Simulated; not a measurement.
Trial structures of SiGeO₄: starts and ends

Computed with DFT PBE, scalar-relativistic, plane waves, PAW. Settings: cutoff 420 eV, Γ-centred meshes spaced at most about 0.3 Å⁻¹ (2π included), Gaussian smearing. No spin polarisation in the final relaxations.

Each guess was relaxed in cell and atoms at zero pressure, within the symmetry of its start. All energies are static (0 K, no zero-point motion). Coordination counts O atoms around Ge and Si (those within 1.25 times the shortest such distance or 1.15 times the sum of covalent radii, 1.27 where that leaves under three). For orderings, «n of Z unlike» gives the unlike atoms among the Z nearest shared sites at the start, averaged over those sites.

```
guess                               made from  start group  V start (Å³/atom)  end group  V end (Å³/atom)  coordination at the end  gap on mesh (eV)  E over the lowest end (meV/atom)
    1         Si/Ge ordered on a cell of SiO2          I-4               11.8        I-4             15.9               Si 4, Ge 4              4.62                                 0
    2         Si/Ge ordered on a cell of SiO2         I222               11.8       I222             15.1               Si 4, Ge 4              3.39                               313
    3         Si/Ge ordered on a cell of SiO2       P6_3mc               11.8          ?                ?                        ?                 ?                                 ?
    4         Si/Ge ordered on a cell of SiO2        F-43m               11.8      F-43m             19.2               Si 4, Ge 4              4.04                                67
    5  Si/Ge on rutile sites, 0.0 of 2 unlike         P2/m               11.8       Cmmm              8.9               Si 6, Ge 6              2.72                               115
```

Guess 3 as it starts:

```
Si Ge O
1.0
     4.63829    0.00000    0.00000
    -2.31915    4.01688    0.00000
     0.00000    0.00000    7.59277
Si Ge O
2 2 8
Direct
  0.33333 0.66667 0.06200
  0.66667 0.33333 0.56200
  0.33333 0.66667 0.43800
  0.66667 0.33333 0.93800
  0.33333 0.66667 0.25000
  0.66667 0.33333 0.75000
  0.50000 0.00000 0.00000
  0.50000 0.50000 0.50000
  0.00000 0.50000 0.00000
  0.50000 0.00000 0.50000
  0.50000 0.50000 0.00000
  0.00000 0.50000 0.50000
```

**Question.** Predict the end of this guess and its energy over the lowest end.

**Answer.** It ends in space group P6_3mc (No. 186), with a = 5.466 Å, c = 8.923 Å, 19.2 Å³/atom and a gap of 4.04 eV; its coordination is Si 4, Ge 4. It lies 67 meV/atom over the lowest end, above guess 1 and within the noise of guess 4. Counting O atoms around Ge and Si, this end and the lowest (guess 1) both have Si 4, Ge 4.

```xyz
12
Lattice="5.4660 0.0000 0.0000 -2.7330 4.7337 0.0000 0.0000 0.0000 8.9231" Properties=species:S:1:pos:R:3 pbc="T T T"
Si    0.0000    3.1558    0.5578
Si    2.7330    1.5779    5.0194
Ge    0.0000    3.1558    3.9049
Ge    2.7330    1.5779    8.3665
O     0.0000    3.1558    2.1741
O     2.7330    1.5779    6.6357
O     0.0000    4.6794    0.0185
O     1.4134    2.3397    4.4801
O    -1.3195    2.3939    0.0185
O     2.7330    0.0542    4.4801
O     1.3195    2.3939    0.0185
O     4.0525    2.3397    4.4801
```

The zero of energy is the elements' standard structures at the same level (O₂ as a molecule); no fitted shifts are applied.

**Question.** Is the lowest end bound against the elements?

**Answer.** Yes: its formation energy is −2.176 eV/atom. A negative formation energy is needed for stability but isn't enough: competing phases decide.

No dispersion correction is applied, so the spacing and binding between layers, chains or molecules are poorly described (I222), and this can change margins and order among such cells. Kohn–Sham gaps at this level usually fall short of measured ones. With atoms moved at random, I-4 came back. Other cells relaxed within their symmetry can be saddle points. A lower structure may well exist outside this small set. Some candidate types were left out of the draw beforehand, so a known form may be missing.

Time and hardware: 5 of the runs behind this (PBE cell relaxation; inputs of 6 to 12 atoms) took 28 s to 3.9 min of wall time each (median 73 s), on one thread of Intel Xeon at 2.5 GHz (Skylake/Cascade Lake). Launch command: `dft run input.yaml --threads 1 --pin off --max-ram 2560MiB --backend cpu --events-out ev --progress --plain --runs-dir out`. The hosts were shared, and the program was a development build.
